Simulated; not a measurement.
All numbers below come from DFT PBE, scalar-relativistic, plane waves, PAW, and for the lanthanide a 4f-in-core norm-conserving potential. All cells share a 690 eV cutoff and Γ-centred k meshes spaced at most about 0.3 Å⁻¹ (about 0.25 or finer for metals, 2π included). No spin polarisation.

All energies are static (0 K, no zero-point motion).

Question: Order these relaxed structures of LiTmH₄ by energy, lowest first, with the energy over the lowest of them.
1.

```
Li Tm H
1.0
     1.75281    1.01198    5.56173
    -1.75281    1.01198    5.56173
     0.00000   -2.02397    5.56173
Li Tm H
1 1 4
Cartesian
  0.0000 0.0000 0.4877
  0.0000 0.0000 8.4413
  0.0000 0.0000 13.1471
  0.0000 0.0000 2.5599
  0.0000 0.0000 6.3317
  0.0000 0.0000 15.2243
```

2.

```
Li Tm H
1.0
     3.55639    0.00000    0.00000
     0.00000    3.55639    0.00000
     0.00000    0.00000    4.91793
Li Tm H
1 1 4
Direct
  0.00000 0.00000 0.00000
  0.50000 0.50000 0.50000
  0.50000 0.00000 0.74895
  0.00000 0.50000 0.25105
  0.50000 0.00000 0.25105
  0.00000 0.50000 0.74895
```

3.

```
Li Tm H
1.0
     2.70033   -3.24432    0.00000
     2.70033    3.24432    0.00000
     0.00000    0.00000    3.61589
Li Tm H
1 1 4
Direct
  0.50000 0.50000 0.50000
  0.00000 0.00000 0.00000
  0.66916 0.33084 0.00000
  0.19324 0.19324 0.50000
  0.80676 0.80676 0.50000
  0.33084 0.66916 0.00000
```

Answer: 1 (0 meV/atom), 2 (66 meV/atom), 3 (147 meV/atom). Forms: cell 1 R3m; cell 2 P4/mmm; cell 3 Cmmm. Counting H atoms around Li and Tm (those within 1.25 times the shortest such distance or 1.15 times the sum of covalent radii, 1.27 where that leaves under three): cell 1 has Li 5, Tm 10; cell 2 has Li 8, Tm 8; cell 3 has Li 2, Tm 6. All come from invented guesses. The lowest form computed isn't among them: it has space group Pmn2_1 (No. 31), 9.9 Å³/atom and lies 63 meV/atom below the best shown.

With hydrogen, zero-point motion can shift such differences by 10 meV/atom or more. Cells relaxed within their symmetry can be saddle points. Some structure types and database cells were kept out of the candidates from the start, so a known form may be missing.

The lanthanide is trivalent by construction, without f bands, f moments or other valences.
